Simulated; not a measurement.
# InP: levels at named points

The task, for InP: read the levels at named points of the zone under several functionals.

Program: an electronic-structure code. Level of theory: DFT PBEsol, scalar-relativistic, plane waves, PAW. These are calculated values, not measurements.

That is the level of the relaxation; later steps name their own.

2 further runs of the same task are left out: 2 set aside as unsound or not needed.

**The experiment to reproduce.**

From a printed reference work, data compilation, for a bulk crystal of InP at 1.6 K: band gap 1.4236 eV (direct).

The results are compared with them further down.

### Step 1. The starting structure

The structure is cubic, space group F-43m (No. 216). Conventional cell: a = 5.878 Å, b = 5.878 Å, c = 5.878 Å, α = 90.00°, β = 90.00°, γ = 90.00°. In (site symmetry -43m) has 4 P at 2.55 Å as nearest neighbours. P (site symmetry -43m) is surrounded by 4 In at 2.55 Å.

Coordinates:

```xyz
2
Lattice="0.0000 2.9391 2.9391 2.9391 0.0000 2.9391 2.9391 2.9391 0.0000" Properties=species:S:1:pos:R:3 pbc="T T T"
In    0.0000    0.0000    0.0000
P     1.4695    1.4695    1.4695
```

It is the result of an earlier relaxation at this level (volume 25.39 Å³/atom; gap on the mesh: 0.57 eV).

### Step 2. Band edges over the whole zone

File input.yaml:

```yaml
crystal:
  lattice:
    - [0.0, 2.9390910333, 2.9390910333]
    - [2.9390910333, 0.0, 2.9390910333]
    - [2.9390910333, 2.9390910333, 0.0]
  atoms:
    - { symbol: In, position: [0.0, 0.0, 0.0] }
    - { symbol: P, position: [0.25, 0.25, 0.25] }
basis:
  ecutwfc: 420
kpoints:
  mp_grid: { grid: [10, 10, 10] }
  band_path: { path: [VBM, CBM], npoints: 2 }
hamiltonian:
  xc: pbesol
scf:
  occupations: { method: gaussian, width: 0.02 }
output:
  forces: true
  stress: true
  eigenvalues: true
```

Launch:

```
$ dft run input.yaml --threads 1 --pin off --max-ram 2560MiB --backend cpu --events-out ev --progress --plain --runs-dir out
```

Log, cut to the lines that bear on the results:

```text
Warning: RAYON_NUM_THREADS=1 ignored (pool sized by the plan → 1); use --threads N
[...]
Pseudopotentials: kind: paw
Pseudopotential: In, paw, valence charge 13, recommended cutoff 420 eV (normal), In.paw
Pseudopotential: P, paw, valence charge 5, recommended cutoff 420 eV (normal), P.paw
Functional definition: PBEsol
[...]
Crystal: 2 atoms, lattice volume = 50.777 Å³
Basis set: ecut = 420 eV, 965 PW (Γ), exchange–correlation on 60×60×60 points (8 copies of the dense FFT grid, shifted against one another)
Bands: 13, of which v1, the nominal top of the filled ones, is band 9 counted from 1 (8 counted from 0)
Symmetry: 24 space group operations
Space group: F-43m (ITA 216), of the structure as read, at distance tolerance 3.7e-5 Å
k-points: 47 of 1000 (time reversal used)
[...]
SCF iter   1: F=—  HF=-6265.876874 eV  |F-HF|=—  |Δ(HF+E_count)|=         —  Δρ=5.44e-3  dr2=2.69e-2  ethr=1.77e-3  ⟨swp⟩=6.7  Hψ=4254  notcnv=0
[...]
SCF iter   6: F=-6265.866989 eV  HF=-6265.866989 eV  |F-HF|=3.39e-9  |Δ(HF+E_count)|=   2.85e-7  Δρ=4.36e-6  dr2=7.71e-9  ethr=5.56e-10  ⟨swp⟩=5.0  Hψ=3260  notcnv=0
[...]
NSCF: frozen V_eff on 16 k-points
NSCF: frozen V_eff on 16 k-points
NSCF: frozen V_eff on 16 k-points
NSCF: frozen V_eff on 1 k-points
NSCF: frozen V_eff on 3 k-points
NSCF: frozen V_eff on 2 k-points
NSCF: frozen V_eff on 2 k-points
NSCF: frozen V_eff on 2 k-points
NSCF: frozen V_eff on 2 k-points
NSCF: frozen V_eff on 2 k-points
NSCF: frozen V_eff on 3 k-points
SCF converged after 6 iterations
Free energy (F): -6265.866989 eV
[...]
E sigma→0 (E₀):  -6265.866989 eV
Fermi energy:    7.066791 eV
[...]
--- Forces (eV/Å), atoms counted from 1 ---
  atom   1  In     0.00000000    -0.00000000     0.00000000
  atom   2  P     -0.00000000     0.00000000     0.00000000
[...]
--- Stress (GPa, compression-positive) ---
        0.006655       0.000000      -0.000000
        0.000000       0.006655       0.000000
       -0.000000       0.000000       0.006655
  P = ⅓ Tr σ = 0.0067 GPa (0.067 kbar)
--- Band table (eV; the first three rows and the last of 47) ---
  k-point 0: bands = ["-7.3589", "-7.3589", "-7.3589", "-7.2078", "-7.2078", "-4.7035", "6.7816", "6.7816", "6.7816", "7.3513", "10.7941", "10.7941", "10.7941"]
[...]
```

Run time: 2.8 s. Hardware: 1 thread of Intel Xeon 6975P-C (Granite Rapids), shared host; peak memory 0.36 GiB.

### Step 3. Levels with PBEsol

input.yaml: that of step 2 with these lines changed.

```diff
@@ -12,3 +12,11 @@
   mp_grid: { grid: [10, 10, 10] }
-  band_path: { path: [VBM, CBM], npoints: 2 }
+  band_path:
+    path:
+      - [0.0, 0.0, 0.0]
+      - [-0.5, -0.5, 0.0]
+      - [-0.375, -0.375, 0.25]
+      - [-0.375, 0.0, 0.375]
+      - [0.0, 0.0, 0.5]
+      - [-0.5, -0.25, 0.25]
+    npoints: 1
 hamiltonian:
@@ -17,2 +25,3 @@
   occupations: { method: gaussian, width: 0.02 }
+  n_extra_bands: 4
 output:
@@ -21 +30,5 @@
   eigenvalues: true
+  write_density: true
+  write_potential: true
+  elf: true
+  volumetric_format: npy
```

Launch:

```
$ dft run input.yaml --threads 1 --pin off --max-ram 2560MiB --backend cpu --events-out ev --progress --plain --runs-dir out
```

Log:

```text
Warning: RAYON_NUM_THREADS=1 ignored (pool sized by the plan → 1); use --threads N
scf.n_extra_bands = 4 over 9 filled bands (N_el = 18.0): the run solves 13 bands
Engine: dft, x86_64-unknown-linux-gnu
[... 4 set-up lines as earlier in the session ...]
  exchange = pbesol_x
  correlation = pbesol_c
Crystal: 2 atoms, lattice volume = 50.777 Å³
Basis set: ecut = 420 eV, 965 PW (Γ), exchange–correlation on 60×60×60 points (8 copies of the dense FFT grid, shifted against one another)
Bands: 13, of which v1, the nominal top of the filled ones, is band 9 counted from 1 (8 counted from 0)
[... 2 set-up lines as earlier in the session ...]
k-points: 47 of 1000 (time reversal used)
Non-local potential: In, projectors of the file, l = 0: 2, l = 1: 2, l = 2: 2, l = 3: 2
Non-local potential: P, projectors of the file, l = 0: 2, l = 1: 2, l = 2: 2
PAW form: soft (Blöchl's): semilocal exchange-correlation on the pseudo side does not see the compensation charge
PAW frozen core: In, regenerated for the run's functional, and the local potential with it (the file was generated under x = pbe(κ = 0.804, μ = 0.2195149727645171), c = pbe(β = 0.06672455060314922))
PAW frozen core: P, regenerated for the run's functional, and the local potential with it (the file was generated under x = pbe(κ = 0.804, μ = 0.2195149727645171), c = pbe(β = 0.06672455060314922))
PAW one-centre angular grid: In, 590 points (default); XC on 64 Gauss nodes
PAW one-centre angular grid: P, 110 points (default); XC on 64 Gauss nodes
Initial density: superposition of atomic densities (neutral atoms: chi_scale 0, normalization atom), corrected by the library's trained network
Initial wavefunctions: pseudopotential atomic-orbital guess
Functional: x = pbesol(κ = 0.804, μ = 0.12345679012345678), c = pbesol(β = 0.046)
SCF iter   1: F=—  HF=-6265.876874 eV  |F-HF|=—  |Δ(HF+E_count)|=         —  Δρ=5.44e-3  dr2=2.69e-2  ethr=1.77e-3  ⟨swp⟩=6.7  Hψ=4254  notcnv=0
preconditioner: auto → none  [insulator: Δε(μ)=0.525 eV  Ē_g=14.593 eV  σ=0.020 eV  W_gap=1.00  n_scr=14 (ndim 8)  ℏωp=22.1 eV  f_vac=0.021  D(μ)=0.00/eV (n_scr^D=0)  ε∞_Penn≈3.3]
SCF iter   2: F=—  HF=-6265.867335 eV  |F-HF|=—  |Δ(HF+E_count)|=   9.54e-3  Δρ=1.81e-3  dr2=1.54e-3  ethr=1.49e-4  ⟨swp⟩=3.0  Hψ=1403  notcnv=0
SCF iter   3: F=—  HF=-6265.866959 eV  |F-HF|=—  |Δ(HF+E_count)|=   3.76e-4  Δρ=5.13e-4  dr2=1.60e-4  ethr=8.53e-6  ⟨swp⟩=2.0  Hψ=1224  notcnv=0
SCF iter   4: F=—  HF=-6265.866977 eV  |F-HF|=—  |Δ(HF+E_count)|=   1.81e-5  Δρ=2.44e-4  dr2=3.07e-5  ethr=8.91e-7  ⟨swp⟩=2.0  Hψ=718  notcnv=0
SCF iter   5: F=—  HF=-6265.866989 eV  |F-HF|=—  |Δ(HF+E_count)|=   1.23e-5  Δρ=4.53e-5  dr2=1.50e-6  ethr=1.71e-7  ⟨swp⟩=2.1  Hψ=735  notcnv=0
SCF iter   6: F=-6265.866989 eV  HF=-6265.866989 eV  |F-HF|=3.39e-9  |Δ(HF+E_count)|=   2.85e-7  Δρ=4.36e-6  dr2=7.71e-9  ethr=5.56e-10  ⟨swp⟩=9.9  Hψ=4956  notcnv=0
SCF 1 converged in 6 iterations: F = -6265.866989 eV  dr2 = 7.71e-9
NSCF: frozen V_eff on 6 k-points
SCF converged after 6 iterations
Free energy (F): -6265.866989 eV
Harris-Foulkes:  -6265.866989 eV  (|F-HF|=3.39e-9)
Internal energy: -6265.866989 eV  (E = F + TS)
E sigma→0 (E₀):  -6265.866989 eV
Fermi energy:    7.066791 eV
--- Per-component energies (eV) ---
  E_band       = -55.527180
  E_kinetic    = 313.355371
  E_local      = -1404.322080  (includes V_loc(G=0)·N_el)
  E_nonlocal   = 402.764617
  E_hartree    = 552.259305
  E_xc         = -274.038624
  E_vxc        = -160.070397  (∫ρ·V_xc dr)
  E_paw        = -4639.027478  (= ΣΔE_a)
  E_vpaw       = -311.773897  (= ΣTr[D̂ρ^β])
  E_aug_tail   = 0.000029  (compensation charges beyond the density's cutoff)
  E_ewald      = -1217.140127
  E_core_change = 0.281999  (= ΣΔE_core)
  E_smearing   = -0.000000  (= −TS)
  E_closure    = 0.000000  (closes the sum)
  Σ components = -6265.866989   (vs F -6265.866989, Δ=0.00e0)
--- Forces (eV/Å), atoms counted from 1 ---
  atom   1  In     0.00000000    -0.00000000    -0.00000000
  atom   2  P     -0.00000000     0.00000000    -0.00000000
  max |Σ_I F_I| component: 8.33e-17 eV/Å
--- Stress (GPa, compression-positive) ---
        0.006656       0.000000      -0.000000
        0.000000       0.006656       0.000000
       -0.000000       0.000000       0.006656
  P = ⅓ Tr σ = 0.0067 GPa (0.067 kbar)
--- Band table (eV; the first three rows and the last of 47) ---
  k-point 0: bands = ["-7.3589", "-7.3589", "-7.3589", "-7.2078", "-7.2078", "-4.7035", "6.7816", "6.7816", "6.7816", "7.3513", "10.7941", "10.7941", "10.7941"]
  k-point 1: bands = ["-7.3711", "-7.3540", "-7.3540", "-7.2078", "-7.2078", "-4.5892", "5.5863", "6.6569", "6.6569", "8.1741", "10.8491", "10.9812", "10.9812"]
  k-point 2: bands = ["-7.4019", "-7.3423", "-7.3423", "-7.2069", "-7.2069", "-4.2607", "4.0572", "6.3747", "6.3747", "8.5037", "11.3549", "11.3549", "11.4557"]
  k-point 46: bands = ["-7.5119", "-7.2953", "-7.2639", "-7.2319", "-7.1902", "-2.2597", "1.1429", "3.8744", "3.9063", "10.4697", "10.7355", "12.8143", "13.2444"]
```

Run time: 2.2 s. Hardware: 1 thread of Intel Xeon 6975P-C (Granite Rapids), shared host; peak memory 0.36 GiB.

Levels at named points, in eV from the top of the last band filled by count:

```csv
point,band 7,band 8,band 9,band 10,band 11,band 12
Γ,0.00,0.00,0.00,0.57,4.01,4.01
X,-5.77,-2.32,-2.32,1.65,2.17,9.03
U,-5.63,-3.32,-1.94,2.25,4.30,7.40
K,-5.63,-3.32,-1.94,2.25,4.30,7.40
L,-5.75,-0.97,-0.97,1.38,4.73,4.73
W,-5.62,-2.96,-2.92,4.19,4.30,5.45
```

### Step 4. The run at r2SCAN

input.yaml: that of step 3 with these lines changed.

```diff
@@ -9,3 +9,3 @@
 basis:
-  ecutwfc: 420
+  ecutwfc: 500
 kpoints:
@@ -22,3 +22,3 @@
 hamiltonian:
-  xc: pbesol
+  xc: r2scan
 scf:
@@ -30,5 +30 @@
   eigenvalues: true
-  write_density: true
-  write_potential: true
-  elf: true
-  volumetric_format: npy
```

Launch:

```
$ dft run input.yaml --threads 1 --pin off --max-ram 2560MiB --backend cpu --events-out ev --progress --plain --runs-dir out
```

Log:

```text
Warning: RAYON_NUM_THREADS=1 ignored (pool sized by the plan → 1); use --threads N
scf.n_extra_bands = 4 over 9 filled bands (N_el = 18.0): the run solves 13 bands
[... 2 set-up lines as earlier in the session ...]
Pseudopotential: In, paw, valence charge 13, recommended cutoff 500 eV (meta_gga), In.paw
Pseudopotential: P, paw, valence charge 5, recommended cutoff 500 eV (meta_gga), P.paw
Functional definition: r2SCAN
  parameter k0 = 0.174
  parameter k1 = 0.065
  parameter a1 = 4.9479
  exchange = r2scan_x(k0 = k0, k1 = k1, a1 = a1)
  correlation = r2scan_c
Crystal: 2 atoms, lattice volume = 50.777 Å³
Basis set: ecut = 500 eV, 1243 PW (Γ), exchange–correlation on 128×128×128 points (64 copies of the dense FFT grid, shifted against one another)
Bands: 13, of which v1, the nominal top of the filled ones, is band 9 counted from 1 (8 counted from 0)
[... 2 set-up lines as earlier in the session ...]
k-points: 47 of 1000 (time reversal used)
[... 3 set-up lines as earlier in the session ...]
PAW frozen core: In, regenerated for the run's functional (the file was generated under x = pbe(κ = 0.804, μ = 0.2195149727645171), c = pbe(β = 0.06672455060314922))
PAW frozen core: P, regenerated for the run's functional (the file was generated under x = pbe(κ = 0.804, μ = 0.2195149727645171), c = pbe(β = 0.06672455060314922))
PAW one-centre angular grid: In, 590 points (default); XC on 289 of its mesh's 2783 points in the sphere
PAW one-centre angular grid: P, 302 points (default); XC on 160 Gauss nodes
[... 2 set-up lines as earlier in the session ...]
Functional: x = r2scan, c = r2scan; τ floored in thin density (d = 2e-4 eV/Å³)
SCF iter   1: F=—  HF=-6371.729534 eV  |F-HF|=—  |Δ(HF+E_count)|=         —  Δρ=6.81e-3  dr2=1.82e-2  dr2_τ=1.09e-2  ethr=1.77e-3  ⟨swp⟩=6.3  Hψ=4254  notcnv=0
preconditioner: auto → none  [insulator: Δε(μ)=1.054 eV  Ē_g=15.527 eV  σ=0.020 eV  W_gap=1.00  n_scr=14 (ndim 8)  ℏωp=22.1 eV  f_vac=0.022  D(μ)=0.00/eV (n_scr^D=0)  ε∞_Penn≈3.0]
SCF iter   2: F=—  HF=-6371.736840 eV  |F-HF|=—  |Δ(HF+E_count)|=   7.31e-3  Δρ=1.83e-3  dr2=1.93e-3  dr2_τ=1.11e-4  ethr=1.01e-4  ⟨swp⟩=3.0  Hψ=1768  notcnv=0
SCF iter   3: F=—  HF=-6371.736844 eV  |F-HF|=—  |Δ(HF+E_count)|=   3.88e-6  Δρ=1.08e-3  dr2=3.54e-4  dr2_τ=1.05e-5  ethr=1.07e-5  ⟨swp⟩=3.0  Hψ=1208  notcnv=0
SCF iter   4: F=—  HF=-6371.736936 eV  |F-HF|=—  |Δ(HF+E_count)|=   9.26e-5  Δρ=4.28e-4  dr2=5.62e-5  dr2_τ=1.05e-6  ethr=1.97e-6  ⟨swp⟩=1.7  Hψ=706  notcnv=0
SCF iter   5: F=—  HF=-6371.736946 eV  |F-HF|=—  |Δ(HF+E_count)|=   9.48e-6  Δρ=7.11e-5  dr2=1.53e-6  dr2_τ=4.30e-8  ethr=3.12e-7  ⟨swp⟩=2.2  Hψ=1026  notcnv=0
SCF iter   6: F=-6371.736946 eV  HF=-6371.736946 eV  |F-HF|=1.56e-8  |Δ(HF+E_count)|=   4.89e-7  Δρ=1.07e-5  dr2=3.76e-8  dr2_τ=1.34e-9  ethr=5.56e-10  ⟨swp⟩=5.1  Hψ=3451  notcnv=0
SCF 1 converged in 6 iterations: F = -6371.736946 eV  dr2 = 3.76e-8
NSCF: frozen V_eff on 6 k-points
SCF converged after 6 iterations
Free energy (F): -6371.736946 eV
Harris-Foulkes:  -6371.736946 eV  (|F-HF|=1.56e-8)
Internal energy: -6371.736946 eV  (E = F + TS)
E sigma→0 (E₀):  -6371.736946 eV
Fermi energy:    7.262731 eV
--- Per-component energies (eV) ---
  E_band       = -63.309175
  E_kinetic    = 313.138307
  E_local      = -1405.007714  (includes V_loc(G=0)·N_el)
  E_nonlocal   = 401.567231
  E_hartree    = 555.200887
  E_xc         = -258.983630
  E_vxc        = -171.213395  (∫ρ·V_xc dr)
  E_paw        = -4761.386612  (= ΣΔE_a)
  E_vpaw       = -322.413572  (= ΣTr[D̂ρ^β])
  E_aug_tail   = 0.000008  (compensation charges beyond the density's cutoff)
  E_vtau       = 10.220862  (kinetic-family band-sum trace: ∫τ·v_τ [+ j·A + Jᵃ·Aᵃ] dr)
  E_ewald      = -1217.140127
  E_core_change = 0.874704  (= ΣΔE_core)
  E_smearing   = -0.000000  (= −TS)
  E_closure    = 0.000000  (closes the sum)
  Σ components = -6371.736946   (vs F -6371.736946, Δ=0.00e0)
--- Forces (eV/Å), atoms counted from 1 ---
  atom   1  In     0.00000000     0.00000000    -0.00000000
  atom   2  P     -0.00000000     0.00000000     0.00000000
  max |Σ_I F_I| component: 6.94e-17 eV/Å
--- Stress (GPa, compression-positive) ---
        1.034050      -0.000000      -0.000000
        0.000000       1.034050       0.000000
       -0.000000       0.000000       1.034050
  P = ⅓ Tr σ = 1.0341 GPa (10.341 kbar)
--- Band table (eV; the first three rows and the last of 47) ---
  k-point 0: bands = ["-7.9823", "-7.9823", "-7.9823", "-7.8187", "-7.8187", "-5.2316", "6.7056", "6.7056", "6.7056", "7.8195", "11.1329", "11.1329", "11.1329"]
  k-point 1: bands = ["-7.9958", "-7.9772", "-7.9772", "-7.8186", "-7.8186", "-5.1123", "5.5995", "6.5799", "6.5799", "8.5489", "11.2043", "11.3250", "11.3250"]
  k-point 2: bands = ["-8.0294", "-7.9648", "-7.9648", "-7.8174", "-7.8174", "-4.7702", "4.0124", "6.2928", "6.2928", "8.8943", "11.7088", "11.7088", "11.8683"]
  k-point 46: bands = ["-8.1495", "-7.9129", "-7.8812", "-7.8428", "-7.7999", "-2.7215", "1.0132", "3.7401", "3.7923", "10.7854", "11.0866", "13.2973", "13.6998"]
```

Run time: 4.8 s. Hardware: 1 thread of Intel Xeon 6975P-C (Granite Rapids), shared host; peak memory 0.51 GiB.

Levels at named points, in eV from the top of the last band filled by count:

| point | band 7 | band 8 | band 9 | band 10 | band 11 | band 12 |
| --- | --- | --- | --- | --- | --- | --- |
| Γ | 0.00 | 0.00 | 0.00 | 1.11 | 4.43 | 4.43 |
| X | -5.84 | -2.38 | -2.38 | 2.02 | 2.54 | 9.82 |
| U | -5.69 | -3.37 | -1.99 | 2.64 | 4.73 | 7.97 |
| K | -5.69 | -3.37 | -1.99 | 2.64 | 4.73 | 7.97 |
| L | -5.83 | -0.99 | -0.99 | 1.84 | 5.14 | 5.14 |
| W | -5.68 | -3.02 | -2.96 | 4.57 | 4.75 | 6.01 |

[end of part 1 of 2]
